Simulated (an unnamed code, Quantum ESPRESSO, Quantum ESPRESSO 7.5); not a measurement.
**1T-SrCl2, 1 layer in a field-effect set-up**

Aim: where the induced charge goes and how the bands change when 1T-SrCl2, 1 layer is doped by a gate.

Method: plane-wave DFT, PBE, PseudoDojo norm-conserving pseudopotentials (geometry by the unnamed code with PAW datasets; geometry under PBE), in Quantum ESPRESSO 7.5.

## 1. Starting point

The cell holds 3 atoms: 2 Cl and 1 Sr. Cell: a = 4.008 Å, b = 4.008 Å, c = 25.471 Å, α = 90.0°, β = 90.0°, γ = 120.0°. It derives from SrCl2. Vacuum lies along c.

This sheet is a model structure: its symmetry is held, and its stability is not tested here.

## 2. Relaxation with the unnamed code

A relaxation in the unnamed code fixes the structure of this slab for the runs on it.

File input.yaml:

```yaml
crystal:
  lattice:
    - [4.008065, 0.0, 0.0]
    - [-2.0040325, 3.47108611, 0.0]
    - [0.0, 0.0, 25.4708469102]
  atoms:
    - { symbol: Cl, position: [0.6666666667, 0.3333333333, 0.4318662838] }
    - { symbol: Sr, position: [0.0, 0.0, 0.5] }
    - { symbol: Cl, position: [0.3333333333, 0.6666666667, 0.5681337162] }
kpoints:
  mp_grid: { grid: [12, 12, 1] }
hamiltonian:
  xc: pbe
scf:
  occupations: { method: fermi_dirac, width: 0.05 }
  convergence: { dr2_threshold: 1.0e-08 }
efield:
  axis: 3
  dipole_correction: true
  ramp_position: 0.97
  ramp_width: 0.04
relax:
  f_tol: 0.01
  cell: { fix: [c, alpha, beta] }
output:
  write_potential: true
  write_density: true
  volumetric_format: npy
```

On the command line:

```console
$ dft run input.yaml --threads 4 --pin off --max-ram 8192MiB --backend cpu --events-out ev --progress --plain --runs-dir out
```

Numbers of over 12 decimals in the logs are rounded to 6 here.

The program printed:

```text
Warning: relax.cell: scf.convergence.dr2_threshold = 1e-8 eV is looser than the 3e-10 eV advised for a relaxation that steers and ends on the stress (1e-10 eV for each atom of the cell: 3). What an SCF threshold leaves in a stress goes as its square root, and in the free energy as the threshold itself, and one threshold admits the most on a small cell: [figures from the program's tests cut] Set scf.convergence.dr2_threshold to 3e-10 eV or tighter. The threshold is an SCF's pass mark: one that does not reach it within its budget of iterations ends unconverged, or closes short of it on a stop that the run arms, and scf.convergence.dr2_threshold's page says what that costs each kind of run
Engine: dft, aarch64-unknown-linux-gnu
Pseudopotentials: kind: paw
Pseudopotential: Cl, paw, valence charge 7, recommended cutoff 420 eV (normal), Cl.paw
Pseudopotential: Sr, paw, valence charge 10, recommended cutoff 420 eV (normal), Sr.paw
Functional definition: PBE
  parameter kappa = 0.804
  parameter beta = 0.066725
  exchange = pbe_x(kappa = kappa, mu = beta*pi^2/3)
  correlation = pbe_c(beta = beta)
Crystal: 3 atoms, lattice volume = 354.359 Å³
Basis set: ecut = 420 eV, 6961 PW (Γ), exchange–correlation on 54×54×360 points (8 copies of the dense FFT grid, shifted against one another)
Bands: 16, of which v1, the nominal top of the filled ones, is band 12 counted from 1 (11 counted from 0)
Symmetry: 6 space group operations
k-points: 19 of 144 (time reversal used)
Non-local potential: Cl, projectors of the file, l = 0: 2, l = 1: 2, l = 2: 2
Non-local potential: Sr, projectors of the file, l = 0: 3, l = 1: 2, l = 2: 2
PAW form: soft (Blöchl's): semilocal exchange-correlation on the pseudo side does not see the compensation charge
PAW one-centre angular grid: Cl, 110 points (default); XC on 64 Gauss nodes
PAW one-centre angular grid: Sr, 110 points (default); XC on 64 Gauss nodes
Initial density: superposition of atomic densities (neutral atoms: chi_scale 0, normalization atom), corrected by the library's trained network
Initial wavefunctions: pseudopotential atomic-orbital guess
Functional: x = pbe(κ = 0.804, μ = 0.219515), c = pbe(β = 0.066725)
SCF iter   1: F=—  HF=-5710.221352 eV  |F-HF|=—  |Δ(HF+E_count)|=         —  Δρ=4.20e-4  dr2=3.83e-3  ethr=1.77e-3  p=-0.000 e·Å  D=-2.51e-7 V/Å  ΔV_dip=0.00 eV  dr2_dipole=1.57e-10  V_vac-E_F(+/−)=5.50/5.50 eV  ⟨swp⟩=14.9  Hψ=3146  notcnv=0
efield: sawtooth ramp at fractional position 0.9700 (set: `efield.ramp_position`, or a place that a band, a saddle search or an elastic batch's reference lends), width 0.0400; the density the first Hamiltonian is built on has a dipole p = -0.000 e·Å; the dipole correction subtracts the counter field D = -2.51e-7 V/Å, which shifts the + side's vacuum level by +0.00 eV against the − side's; the planar-averaged density in the ramp window peaks in size at 1.7e-7 e/Å³
preconditioner: auto → none  [insulator: Δε(μ)=5.201 eV  Ē_g=13.841 eV  σ=0.050 eV  W_gap=1.00  n_scr=14 (ndim 8)  ℏωp=9.3 eV  f_vac=0.729  D(μ)=0.00/eV (n_scr^D=0)  ε∞_Penn≈1.4]
SCF iter   2: F=—  HF=-5710.223489 eV  |F-HF|=—  |Δ(HF+E_count)|=   2.14e-3  Δρ=4.49e-4  dr2=2.66e-3  ethr=1.60e-5  p=0.000 e·Å  D=6.08e-6 V/Å  ΔV_dip=-0.00 eV  dr2_dipole=6.03e-10  V_vac-E_F(+/−)=5.69/5.69 eV  ⟨swp⟩=3.0  Hψ=834  notcnv=0
SCF iter   3: F=—  HF=-5710.223168 eV  |F-HF|=—  |Δ(HF+E_count)|=   3.21e-4  Δρ=1.59e-4  dr2=2.01e-4  ethr=1.11e-5  p=-0.000 e·Å  D=-1.94e-6 V/Å  ΔV_dip=0.00 eV  dr2_dipole=4.22e-11  V_vac-E_F(+/−)=5.68/5.68 eV  ⟨swp⟩=2.0  Hψ=426  notcnv=0
SCF iter   4: F=—  HF=-5710.223735 eV  |F-HF|=—  |Δ(HF+E_count)|=   5.67e-4  Δρ=6.03e-5  dr2=3.54e-5  ethr=8.39e-7  p=0.000 e·Å  D=2.01e-6 V/Å  ΔV_dip=-0.00 eV  dr2_dipole=6.12e-11  V_vac-E_F(+/−)=5.73/5.73 eV  ⟨swp⟩=2.1  Hψ=466  notcnv=0
SCF iter   5: F=—  HF=-5710.223846 eV  |F-HF|=—  |Δ(HF+E_count)|=   1.11e-4  Δρ=1.50e-5  dr2=1.22e-6  ethr=1.48e-7  p=-0.000 e·Å  D=-6.35e-6 V/Å  ΔV_dip=0.00 eV  dr2_dipole=5.00e-10  V_vac-E_F(+/−)=5.75/5.75 eV  ⟨swp⟩=2.0  Hψ=444  notcnv=0
SCF iter   6: F=—  HF=-5710.223890 eV  |F-HF|=—  |Δ(HF+E_count)|=   4.35e-5  Δρ=7.31e-6  dr2=2.49e-7  ethr=5.07e-9  p=0.000 e·Å  D=5.80e-6 V/Å  ΔV_dip=-0.00 eV  dr2_dipole=4.52e-10  V_vac-E_F(+/−)=5.75/5.75 eV  ⟨swp⟩=2.3  Hψ=504  notcnv=0
SCF iter   7: F=—  HF=-5710.223890 eV  |F-HF|=—  |Δ(HF+E_count)|=   1.32e-8  Δρ=2.73e-6  dr2=6.42e-8  ethr=1.04e-9  p=-0.000 e·Å  D=-2.32e-5 V/Å  ΔV_dip=0.00 eV  dr2_dipole=7.68e-9  V_vac-E_F(+/−)=5.75/5.75 eV  ⟨swp⟩=2.8  Hψ=538  notcnv=0
SCF iter   8: F=—  HF=-5710.223890 eV  |F-HF|=—  |Δ(HF+E_count)|=   1.43e-8  Δρ=1.51e-6  dr2=1.59e-8  ethr=2.67e-10  p=0.000 e·Å  D=6.97e-6 V/Å  ΔV_dip=-0.00 eV  dr2_dipole=7.08e-10  V_vac-E_F(+/−)=5.75/5.75 eV  ⟨swp⟩=2.0  Hψ=412  notcnv=0
SCF iter   9: F=-5710.223890 eV  HF=-5710.223890 eV  |F-HF|=7.19e-10  |Δ(HF+E_count)|=   4.82e-9  Δρ=4.00e-7  dr2=1.09e-9  ethr=4.17e-11  p=0.000 e·Å  D=3.24e-7 V/Å  ΔV_dip=-0.00 eV  dr2_dipole=2.14e-12  V_vac-E_F(+/−)=5.75/5.75 eV  ⟨swp⟩=9.9  Hψ=2151  notcnv=0
SCF 1 converged in 9 iterations: F = -5710.223890 eV  dr2 = 1.09e-9
  greatest PAW one-centre occupation: 0.987 electrons in one spin orbital (limit 2), on the Sr atom at site 1 (counted from 0), in its partial waves of l = 0
relax step   1: F+E_penalty+E_count = -5710.22388997 eV  Δ(F+E_penalty+E_count) = +0.000e0 eV  max|allowed force component| = 4.527e-1 eV/Å  Δτ_max = 0.0000 Å  P = +0.415 GPa  Ω = 354.359 Å³  fix = [c, alpha, beta]  reactions: c -0.710 GPa  (9 SCF iters, accepted)
Crystal: 3 atoms, lattice volume = 379.743 Å³
Basis set: ecut = 420 eV, 7327 PW (Γ), exchange–correlation on 54×54×360 points (8 copies of the dense FFT grid, shifted against one another)
Initial density: handed on by an earlier stage of this run
Initial wavefunctions: those handed on with the density
iter 1 solved again at ethr=5.14e-4 eV; its pass at ethr=3.10e-3 eV (dr2=1.23e-1 eV) is discarded
SCF iter   1: F=—  HF=-5710.473400 eV  |F-HF|=—  |Δ(HF+E_count)|=         —  Δρ=3.28e-3  dr2=1.24e-1  ethr=5.14e-4  p=0.000 e·Å  D=3.17e-7 V/Å  ΔV_dip=-0.00 eV  dr2_dipole=3.72e-12  V_vac-E_F(+/−)=5.50/5.50 eV  ⟨swp⟩=1.1  Hψ=2825  notcnv=0
[...]
SCF 3 converged in 7 iterations: F = -5710.543133 eV  dr2 = 2.86e-10
relax step   3: F+E_penalty+E_count = -5710.54313349 eV  Δ(F+E_penalty+E_count) = -1.040e-1 eV  max|allowed force component| = 5.396e-2 eV/Å  Δτ_max = 0.0418 Å  P = +0.214 GPa  Ω = 406.304 Å³  energy of the carried Pulay correction = -1.595e-4 eV  fix = [c, alpha, beta]  reactions: c -0.065 GPa  (7 SCF iters, accepted)
[...]
relax step   4: F+E_penalty+E_count = -5710.57937016 eV  Δ(F+E_penalty+E_count) = -3.624e-2 eV  max|allowed force component| = 2.941e-2 eV/Å  Δτ_max = 0.0806 Å  P = +0.005 GPa  Ω = 432.131 Å³  energy of the carried Pulay correction = -2.310e-4 eV  fix = [c, alpha, beta]  reactions: c -0.033 GPa  (7 SCF iters, accepted)
[...]
relax step   5: F+E_penalty+E_count = -5710.58025677 eV  Δ(F+E_penalty+E_count) = -8.866e-4 eV  max|allowed force component| = 7.997e-3 eV/Å  Δτ_max = 0.0176 Å  P = -0.007 GPa  Ω = 436.093 Å³  energy of the carried Pulay correction = -2.416e-4 eV  fix = [c, alpha, beta]  reactions: c -0.010 GPa  (5 SCF iters, accepted)
Basis set: ecut = 420 eV, 8575 PW (Γ), exchange–correlation on 60×60×360 points (8 copies of the dense FFT grid, shifted against one another)
Initial wavefunctions: pseudopotential atomic-orbital guess (no wavefunctions were taken with the density)
iter 1 solved again at ethr=3.88e-6 eV; its pass at ethr=3.10e-3 eV (dr2=9.31e-4 eV) is discarded
SCF iter   1: F=—  HF=-5710.581221 eV  |F-HF|=—  |Δ(HF+E_count)|=         —  Δρ=9.80e-5  dr2=4.77e-6  ethr=3.88e-6  p=0.000 e·Å  D=1.18e-7 V/Å  ΔV_dip=-0.00 eV  dr2_dipole=1.16e-14  V_vac-E_F(+/−)=4.99/4.99 eV  ⟨swp⟩=3.3  Hψ=3917  notcnv=0
efield: sawtooth ramp at fractional position 0.9700 (set: `efield.ramp_position`, or a place that a band, a saddle search or an elastic batch's reference lends), width 0.0400; the density the first Hamiltonian is built on has a dipole p = 0.000 e·Å; the dipole correction subtracts the counter field D = 1.18e-7 V/Å, which shifts the + side's vacuum level by -0.00 eV against the − side's; the planar-averaged density in the ramp window peaks in size at 1.2e-7 e/Å³
eigensolver tolerance schedule: the retry pair's looser diagonalisation over-reported the residual by 194.23 of it (diagonalisation noise at 0.32 of the residual, at the tolerance the schedule requests for it); recorded, not acted on — ethr = c·dr2/N_el stays at c = 1.0e-1
preconditioner: auto → Resta (q_TF=auto, 1.683 Å⁻¹)  ε∞=1.4  [insulator: Δε(μ)=5.773 eV  Ē_g=13.772 eV  σ=0.050 eV  W_gap=1.00  n_scr=30 (ndim 8)  ℏωp=8.3 eV  f_vac=0.755  D(μ)=0.00/eV (n_scr^D=0)  ε∞_Penn≈1.4  vacuum switching on, ρ_ref=1.4e-2 e/Å³]
SCF iter   2: F=—  HF=-5710.581692 eV  |F-HF|=—  |Δ(HF+E_count)|=   4.71e-4  Δρ=4.97e-5  dr2=1.18e-6  ethr=1.99e-8  p=0.000 e·Å  D=8.19e-8 V/Å  ΔV_dip=-0.00 eV  dr2_dipole=6.10e-15  V_vac-E_F(+/−)=4.99/4.99 eV  ⟨swp⟩=2.5  Hψ=544  notcnv=0
SCF iter   3: F=—  HF=-5710.581853 eV  |F-HF|=—  |Δ(HF+E_count)|=   1.62e-4  Δρ=2.46e-6  dr2=3.45e-8  ethr=4.92e-9  p=0.000 e·Å  D=7.50e-9 V/Å  ΔV_dip=-0.00 eV  dr2_dipole=8.11e-15  V_vac-E_F(+/−)=4.99/4.99 eV  ⟨swp⟩=2.0  Hψ=463  notcnv=0
SCF iter   4: F=-5710.581854 eV  HF=-5710.581854 eV  |F-HF|=1.88e-8  |Δ(HF+E_count)|=   2.99e-7  Δρ=8.39e-7  dr2=1.07e-9  ethr=4.17e-11  p=0.000 e·Å  D=4.34e-8 V/Å  ΔV_dip=-0.00 eV  dr2_dipole=4.59e-17  V_vac-E_F(+/−)=4.99/4.99 eV  ⟨swp⟩=16.6  Hψ=2921  notcnv=0
SCF 6 converged in 4 iterations: F = -5710.581854 eV  dr2 = 1.07e-9
relax step   6: F+E_penalty+E_count = -5710.58185379 eV  Δ(F+E_penalty+E_count) = -1.597e-3 eV  max|allowed force component| = 8.224e-3 eV/Å  Δτ_max = 0.0000 Å  P = -0.001 GPa  Ω = 436.093 Å³  fix = [c, alpha, beta]  reactions: c -0.008 GPa  stress off target by 3.44e-3 GPa on what of the cell is left free  SCF on the basis re-selected at this cell (its energy is not comparable with the rows above)  (4 SCF iters)
basis re-selected at this cell: Δ(F+E_penalty+E_count) = -1.597e-3 eV, ΔP = +0.006 GPa vs the last step (what re-selecting the basis moved, of the pressure what is left beyond the Pulay correction that the steps carried, after the strain that the cell walked since its last selection, with what the two solves' SCF thresholds leave and, on support functions, any second-order correction that the steps lacked; it is no measure of the basis error at this ecutwfc). The dense FFT grid was sized anew with the basis: this SCF ran on 30×30×180 points, the steps before it on 27×27×180, so part of this shift can come from that change (see relax.cell in the input reference). [rest of the remark cut]
WARN: The output density's exchange-correlation potential varies sharply where the density is thin. Do not read a vacuum level from v_tot or v_xc, or from such a field of the output density. On a cell that repeats whose density bears no net charge and no dipole along the vacuum's axis use v_es (v_loc + v_h of the components); under efield.dipole_correction with no amplitude use v_es + v_field, which holds any externa [...]
SCF converged after 4 iterations
Free energy (F): -5710.581854 eV
Harris-Foulkes:  -5710.581854 eV  (|F-HF|=1.88e-8)
Internal energy: -5710.581854 eV  (E = F + TS)
E sigma→0 (E₀):  -5710.581854 eV
Fermi energy:    -2.924240 eV
Dipole field:    D = 0.000000 V/Å  (p = 0.000000 e·Å, saw-weighted, corrected)
Work function:   Φ+ = 4.9883 eV   Φ− = 4.9883 eV
Levels:          The Fermi level and band energies are counted from a zero that moves with the ramp; work functions are not
--- Per-component energies (eV) ---
  E_band       = -349.398808
  E_kinetic    = 567.526656
  E_local      = -10260.269071  (includes V_loc(G=0)·N_el)
  E_nonlocal   = 258.866025
  E_hartree    = 4763.035643
  E_xc         = -388.410350
  E_vxc        = -407.066392  (∫ρ·V_xc dr)
  E_paw        = -4013.334012  (= ΣΔE_a)
  E_vpaw       = -34.527120  (= ΣTr[D̂ρ^β])
  E_aug_tail   = 0.000179  (compensation charges beyond the density's cutoff)
  E_efield     = 0.000000  (sawtooth field / dipole correction)
  E_vefield    = -0.000000  (∫n·V_field dr)
  E_ewald      = 3362.003077
  E_smearing   = -0.000000  (= −TS)
  E_closure    = -0.000000  (closes the sum)
  Σ components = -5710.581854   (vs F -5710.581854, Δ=0.00e0)
--- Forces (eV/Å), atoms counted from 1 ---
  atom   1  Cl     0.00000000     0.00000000     0.00822403
  atom   2  Sr     0.00000000    -0.00000000     0.00000038
  atom   3  Cl     0.00000000    -0.00000000    -0.00822444
  max |Σ_I F_I| component: 2.99e-8 eV/Å
--- Stress (GPa, compression-positive) ---
        0.003437       0.000000      -0.000000
        0.000000       0.003437      -0.000000
       -0.000000      -0.000000      -0.008468
  P = ⅓ Tr σ = -0.0005 GPa (-0.005 kbar)
--- Band table (eV; the first three rows and the last of 19) ---
  k-point 0: bands = [... 8 lower, -6.8667, -6.0682, -6.0682, -5.9925, -0.1260, 1.0088, 1.0088, 1.2070]
  k-point 1: bands = [... 8 lower, -6.8511, -6.1349, -6.0893, -5.9659, 0.0133, 0.9092, 1.0880, 1.2395]
  k-point 2: bands = [... 8 lower, -6.8076, -6.2848, -6.1470, -5.9178, 0.3444, 0.8002, 1.3069, 1.3125]
  k-point 18: bands = [... 8 lower, -6.8764, -6.2914, -6.2431, -6.2431, 1.0849, 1.3468, 1.3468, 2.9390]
--- Relaxed structure (5 steps of the walk, 5 accepted, 1 SCFs on fresh bases) ---
  F+E_penalty+E_count = -5710.58185379 eV   max|allowed force component| = 8.224e-3 eV/Å   (the final SCF, on the basis selected at the relaxed cell)
  cell:  # Å, volume = 436.0926 Å³
    - [4.446336, 0.0, 0]
    - [-2.223168, 3.850640, 0]
    - [0, 0, 25.4708469102]
  atoms:
    - { symbol: Cl, position: [0.666667, 0.333333, 0.444947] }
    - { symbol: Sr, position: [0, 0, 0.500000] }
    - { symbol: Cl, position: [0.333333, 0.666667, 0.555053] }
```

Run time: 14 s. Hardware: 4 threads of Arm Neoverse V2, shared host; peak memory 0.65 GiB.

The steps of the relaxation:

```
step  energy less that of the first step (eV)  largest force component (eV/Å)  pressure (GPa)  volume (Å³)
   1                                   0.0000                          0.4527            0.42       354.36
   2                                  -0.2153                          0.1026            0.68       379.74
   3                                  -0.3192                          0.0540            0.21       406.30
   4                                  -0.3555                          0.0294            0.01       432.13
   5                                  -0.3564                          0.0080           -0.01       436.09
  6*                                  -0.3580                          0.0082            0.00       436.09
```

Relaxation steps marked * repeat the geometry before them on a plane-wave basis chosen anew for their cell, so energy and pressure can jump there.

Forces are held to the 6 operations that the run works with; a distortion that breaks them can't arise in this run.

```
cell as run  before  after   change
      a (Å)   4.008  4.446  +10.9 %
      b (Å)   4.008  4.446  +10.9 %
```

The atoms that moved most (Å, along periodic axes as changes of fractional coordinates times the final cell, across vacuum about the mean position):

```
atom     dx     dy      dz  length
 Cl1  0.000  0.000   0.333   0.333
 Cl3  0.000  0.000  -0.333   0.333
```

Final coordinates:

```xyz
3
Lattice="4.4463 0.0000 0.0000 -2.2232 3.8506 0.0000 0.0000 0.0000 25.4708" Properties=species:S:1:pos:R:3
Cl    2.2232    1.2835   11.3332
Sr    0.0000    0.0000   12.7354
Cl    0.0000    2.5671   14.1377
```

This step gave:

| Quantity | Value |
| --- | --- |
| free energy | -5710.5819 eV |
| Fermi energy | -2.924 eV |
| gap by band count | 5.774 eV |
| symmetry operations | 6 |
| dipole along the normal | 1.19e-7 e·Å |
| vacuum level at the upper face over a Fermi level inside the gap | 4.988 eV |
| vacuum level at the lower face over a Fermi level inside the gap | 4.988 eV |

(Continued in part 2 of 7.)

[Logs are printed without paths, hosts, clocks, repeated set-up lines and the standing remarks that a program may print on its own settings, such as how far it seeks lower states.]

[Hosts, paths, dates, database ids (printed as entryN), source tags and the programs' standing remarks are cut or masked in the printed files.]

[Maps of the electrostatic potential energy from the unnamed code leave out the sawtooth potential of an applied field or a dipole correction, so their vacuum need not be flat; planar profiles and work functions include it.]
